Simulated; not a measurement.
SrMg2ZnSb2: reading a single point

```yaml
crystal:
  lattice:
    - [5.04069, -0.00496, 0.00470]
    - [-2.52464, 4.32091, -0.00938]
    - [0.00784, -0.01351, 8.37973]
  atoms:
    - { symbol: Mg, position: [0.35468, 0.67675, 0.63128] }
    - { symbol: Mg, position: [0.66521, 0.34467, 0.36490] }
    - { symbol: Sb, position: [0.33357, 0.66431, 0.26339] }
    - { symbol: Sb, position: [0.66379, 0.32389, 0.74103] }
    - { symbol: Sr, position: [0.99177, 0.99925, 0.99009] }
    - { symbol: Zn, position: [0.87752, 0.92920, 0.43342] }
```

Level: PBE, collinear spin; 420 eV; 4×4×2 (shifted by 0.5, 0, 0.5 steps) mesh; gaussian occupations (width 0.0213 eV); the program, fixed geometry.

The state carries no moments; the state need not be the lowest.

Formation energy: -0.38 eV an atom against the elements' usual phases (free molecules for gases, crystals otherwise, with no correction for O₂ or N₂), so it is bound against them; other compounds may still compete. Relaxing would lower it.
Contacts: Mg–Zn at 2.62 Å: least valence density 0.15 e/Å³ and ELF 0.11 there. Sb–Zn at 2.76 Å: least valence density 0.28 e/Å³ and ELF 0.32 there. Mg–Sb at 2.94 Å: least valence density 0.15 e/Å³ and ELF 0.12 there, a closed-shell (ionic or weak) contact. These are pseudo-fields; inside the PAW spheres they differ from the all-electron ones.
Forces: The largest is on Zn6: 1.39 eV/Å, components (0.93, 0.94, 0.42). It makes 128° with the line to a nearest neighbour, Mg2 at 2.62 Å.
Electronic structure: The gap on the k mesh is 0.46 eV; the mesh may miss the band edges, so the true gap of this level can be smaller.
Stress: The pressure is -2.1 GPa (compression positive), so with the atoms held at these fractions the cell would first shrink; the forces are large, so a full relaxation may end otherwise. The principal stresses -3.9, -1.4, -0.9 GPa differ, so its shape would change too.

Origin: a cell with a point defect, so it need not be a known compound. Caveats: the input typed no starting moments; an odd or shifted mesh can miss the band edges, so this level's true gap may be smaller; no spin-orbit coupling, which can shift this gap by tenths of an eV.

Time and hardware: the run behind this (6 atoms in its input) took 1.9 min of wall time on one thread (processor not recorded). The program was a development build.
